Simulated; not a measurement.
## CdHg3Se4: stable or not

It was reached by relaxing an invented guess, and it needn't be the stable form of this composition.

Level of theory: DFT PBE, scalar-relativistic, plane waves, PAW. Settings of the last relaxation (8-atom cell): 420 eV, 8×6×6 k points, Gaussian smearing of 0.10 eV, no spin polarisation.

```
Cd Hg Se
1.0
     4.42098    0.00000    0.00000
     0.00000    4.41643    6.23479
     0.00000   -4.41643    6.23479
Cd Hg Se
1 3 4
Direct
  0.50000 0.49939 0.49939
  0.00000 0.49965 0.00029
  0.00000 0.00029 0.49965
  0.50000 0.00042 0.00042
  0.00000 0.87524 0.87524
  0.00000 0.37646 0.37646
  0.50000 0.37581 0.87274
  0.50000 0.87274 0.37581
```

Formation energies are uncorrected and refer to the elements' standard structures at the same level. The references include crystalline Hg.

**Question.** These tests were run: energy against the elements; random kick, then relaxation without symmetry; phonons on a 2×1×1 q mesh. What do they show?

**Answer.**

| test | result |
| --- | --- |
| energy against the elements | −0.32 eV/atom |
| random kick, then relaxation without symmetry | returns |
| phonons on a 2×1×1 q mesh | no imaginary mode on the mesh, but the interpolation dips to 28i cm⁻¹ between its points |

It fails none of these tests outright. Other phases of the system weren't compared here, so this isn't yet thermodynamic stability. Undecided within the accuracy: phonons on a 2×1×1 q mesh.

Spin–orbit coupling, which can matter for Hg, is left out. The reference form of Se is held partly by dispersion forces, which this level lacks. The kick test ran on a coarse mesh. The run for the phonons used an 8×6×6 k mesh and Fermi–Dirac smearing of 0.15 eV.

Wall time of the runs, where recorded: PBE single point (8 atoms), 6.9 s; PBE cell relaxation (8 atoms), 64 s; PBE phonon run, 27 min. They ran on 4 threads of Intel Xeon Platinum 8488C (Sapphire Rapids). Launch command: `dft run input.yaml --threads 4 --pin off --max-ram 8192MiB --backend cpu --events-out ev --progress --plain --runs-dir out`. The times give a sense of scale, and aren't a controlled comparison. The hosts were shared with other jobs. The program was a development build.
